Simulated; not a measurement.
Run this with the program's Python interface and show what comes out.

`hfb_prototypes.py`:
```python
# -*- coding: utf-8 -*-
"""Structural preference of HfB among simple prototypes."""

import logging
import sys
import warnings

import dft as az
import numpy as np
import spglib
from tabulate import tabulate

logging.basicConfig(stream=sys.stdout, format="%(levelname)s:%(name)s:%(message)s")
log = logging.getLogger("run")
log.setLevel(logging.INFO)

XC = "PBE"
TOLERANCE = 1e-07
CUTOFF = 520
KSPACING = 0.33
OCCUPATIONS = "fermi_dirac"
SMEARING_WIDTH = 0.1


def cscl(first, second, a):
    return (
        az.Lattice.cubic(a)
        .space_group(221)
        .atom(first, (0, 0, 0))
        .atom(second, (0.5, 0.5, 0.5))
    )


def nias(a_site, b_site, a):
    return (
        az.Lattice.from_parameters(a, a, 1.6 * a, alpha=90, beta=90, gamma=120)
        .space_group(194)
        .atom(a_site, (0, 0, 0))
        .atom(b_site, (1 / 3, 2 / 3, 0.25))
    )


def zincblende(a_site, b_site, a):
    return (
        az.Lattice.fcc(a)
        .space_group(216)
        .atom(a_site, (0, 0, 0))
        .atom(b_site, (0.25, 0.25, 0.25))
        .primitive()
    )


def wurtzite(first, second, a):
    return (
        az.Lattice.from_parameters(a, a, 1.633 * a, alpha=90, beta=90, gamma=120)
        .space_group(186)
        .atom(first, (1 / 3, 2 / 3, 0))
        .atom(second, (1 / 3, 2 / 3, 0.375))
    )


def run_phase(name, crystal):
    calc = (
        crystal.calculation()
        .functional(XC)
        .scf(tolerance=TOLERANCE)
        .basis(CUTOFF)
        .kpoints(spacing=KSPACING)
        .occupations(OCCUPATIONS, width=SMEARING_WIDTH)
        .stress()
        .band_table()
    )
    calc = calc.relax(force_tolerance=0.03, max_steps=60, cell=True)
    return calc.run(threads=1)


def space_group(outcome):
    sites = outcome.report["lattice"]["sites"]
    kinds = sorted({site["symbol"] for site in sites})
    cell = (outcome.lattice.cell_ang, [site["position_frac"] for site in sites], [kinds.index(site["symbol"]) for site in sites])
    return spglib.get_spacegroup(cell, symprec=0.01)


def volume_per_atom(outcome):
    return abs(np.linalg.det(outcome.lattice.cell_ang)) / len(outcome.lattice.sites)


def pressure_gpa(outcome):
    return float(np.trace(outcome.report["stress_gpa"]) / 3)

# starting lattice constants are rough guesses; the relaxation finds the rest
warnings.simplefilter("ignore", az.DeckWarning)

phases = {}
phases["CsCl"] = cscl("Hf", "B", 2.84)
phases["NiAs"] = nias("Hf", "B", 3.27)
phases["zincblende"] = zincblende("Hf", "B", 4.94)
phases["wurtzite"] = wurtzite("Hf", "B", 3.49)

done = {}
for name, crystal in phases.items():
    done[name] = run_phase(name, crystal)
    log.info(f"{name}: {done[name].report['energy_sigma0_ev']:.4f} eV, {len(done[name].lattice.sites)} atoms")

energy = {name: o.report["energy_sigma0_ev"] / len(o.lattice.sites) for name, o in done.items()}
lowest = min(energy.values())
rows = [(name, len(o.lattice.sites), 1000 * (energy[name] - lowest), space_group(o), volume_per_atom(o), pressure_gpa(o)) for name, o in done.items()]
rows.sort(key=lambda row: row[2])
print(tabulate(rows, headers=["phase", "atoms", "dE (meV/atom)", "space group", "V (A^3/atom)", "P (GPa)"], floatfmt=".4f", tablefmt="plain"))
```

```console
$ python hfb_prototypes.py
INFO:run:CsCl: -15876.9174 eV, 2 atoms
INFO:run:NiAs: -31754.5649 eV, 4 atoms
INFO:run:zincblende: -15876.1760 eV, 2 atoms
INFO:run:wurtzite: -31753.8869 eV, 4 atoms
phase         atoms    dE (meV/atom)  space group       V (A^3/atom)    P (GPa)
NiAs              4           0.0000  P6_3/mmc (194)         14.8686    -0.0016
wurtzite          4         169.5138  P6_3/mmc (194)         17.3134     0.0015
CsCl              2         182.5177  Pm-3m (221)            13.5173     0.0005
zincblende        2         553.2403  F-43m (216)            18.0413     0.0008
```

Total energies depend on the potentials; only differences at equal settings carry meaning. Spin is left out of this run. For the metals among these phases the mesh is modest: differences between phases can be off by up to 40 meV an atom. The program warned that this SCF threshold is loose for forces or stresses. Pressure is positive in compression. Spin-orbit coupling, which matters for elements this heavy, is left out. The cells are built on prototypes, so most aren't the phase found in nature. Rows bear the name of their start, and a relaxation keeps or raises the symmetry. Differences under about 40 meV an atom lie within the error of mesh and functional. The script silences the warnings on its input, which a real study should read. Hardware and time: 2.4 min on 1 thread of Arm Neoverse V2, on a shared host, peak memory 0.47 GiB.

(A comment or docstring line of the script was reworded after the run, the code is as it ran; lines on the test bed's own set-up are left out of the output.)
